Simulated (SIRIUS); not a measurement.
Runs of SIRIUS 7.10.0 on TePt. It takes space group Pm-3m (No. 221, cubic). Conventional cell: a = 3.559 Å, b = 3.559 Å, c = 3.559 Å, α = 90.00°, β = 90.00°, γ = 90.00°. Pt (site symmetry m-3m) has 8 Te at 3.08 Å as nearest neighbours. Te (site symmetry m-3m) has 8 Pt at 3.08 Å as nearest neighbours. Measurements of this composition are mostly on another form, of space group No. 166.

| level | gap on the mesh (eV) | pressure (GPa) |
| --- | --- | --- |
| PBEsol | none | -14.4 |
| N12 | none | (c) |
| WC | none | -13.7 |
| RPBE | none | -7.5 |
| AM05 | none | -14.8 |
| PBE | none | (b) |
| KT2 | none | -16.1 |
| revPBE | none | -8.1 |
| BLYP | none | -1.9 |
| PW91 | none | -9.3 |
| LDA | none | (a) |

Alike in all rows: task single point; potentials or basis PseudoDojo 0.4.1 PBE standard (scalar relativistic); no spin polarisation; cell as given; k mesh 7 × 7 × 7; cutoff (eV) 1152; smearing fermi-dirac 0.05 eV.

**Question.** Estimate the missing entries.

**Answer.** (a) -16.3; (b) -9.7; (c) -13.6.

Caveats: the potentials were made for another functional, which shifts forces and pressure (some runs).

A k mesh can miss the band edges, and the runs leave out spin-orbit coupling on Pt, Te.

A gap of «none» marks a metal or a gap under the smearing width.

Cost: 11 timed runs behind this (inputs of 2 atoms) took 52 to 58 s of wall time each (median 55 s), on one thread of Arm Neoverse V2. For example: WC single point, 52 s; BLYP single point, 54 s; PBE single point, 54 s; PW91 single point, 55 s; RPBE single point, 56 s; N12 single point, 58 s. This isn't a like-for-like benchmark. The hosts were shared with other jobs, which can slow a run.
